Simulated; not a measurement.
**Two states of TiSeO₃**

```xyz
20
Lattice="3.1895 0.0000 6.0347 0.0000 6.3829 0.0000 4.5461 0.0000 -6.0347" Properties=species:S:1:pos:R:3 pbc="T T T"
Se    1.9473    1.5957    1.9710
Se    5.8151    1.5957    1.9710
Se    1.9204    4.7872   -1.9710
Se    5.7882    4.7872   -1.9710
Ti    0.0000    0.0000    0.0000
Ti    3.8678    0.0000    0.0000
Ti    0.0000    3.1915    0.0000
Ti    3.8678    3.1915    0.0000
O     0.9573    0.2598    1.7338
O     4.8251    0.2598    1.7338
O     2.9104    3.4513   -1.7338
O     6.7782    3.4513   -1.7338
O     2.9104    6.1232   -1.7338
O     6.7782    6.1232   -1.7338
O     0.9573    2.9317    1.7338
O     4.8251    2.9317    1.7338
O     2.7006    1.5957    0.3633
O     6.5684    1.5957    0.3633
O     1.1671    4.7872   -0.3633
O     5.0349    4.7872   -0.3633
```

Method: PBE, with U_eff = 4.33 eV on Ti d (all-electron-ortho-atomic projectors); PAW, plane waves to 420 eV, 3×3×3 (shifted by 0.5, 0, 0 steps) mesh, fermi-dirac occupations (width 0.1 eV), atoms fixed.

State A: Ti5 up, Ti6 up, Ti7 down, Ti8 down (collinear spin). State B: Ti5 up, Ti6 down, Ti7 down, Ti8 up (collinear spin).

Question: Which state is lower, and how do they differ?

Answer: State B is lower by 1.9 meV an atom at zero smearing.

| state | free energy (meV/atom) | largest moment in a small sphere (μB) | net moment (μB/cell) | gap on mesh (eV) | pressure (GPa) | largest force (eV/Å) |
| --- | --- | --- | --- | --- | --- | --- |
| A | 1.9 | 1.14 | 0.00 | 2.19 | 15.2 | 1.64 |
| B | 0.0 | 1.14 | 0.00 | 2.42 | 15.1 | 1.65 |

Origin: a known structure type with other elements, at an estimated volume, so it need not be a known compound. Caveats: an odd or shifted mesh can miss the band edges, so this level's true gap may be smaller; atoms or cell far from equilibrium.

Timing: of two timed runs behind this (inputs of 20 atoms), the shorter took 95 s of wall time and the longer 1.8 min, on 4 threads (processor not recorded). The program was a development build.
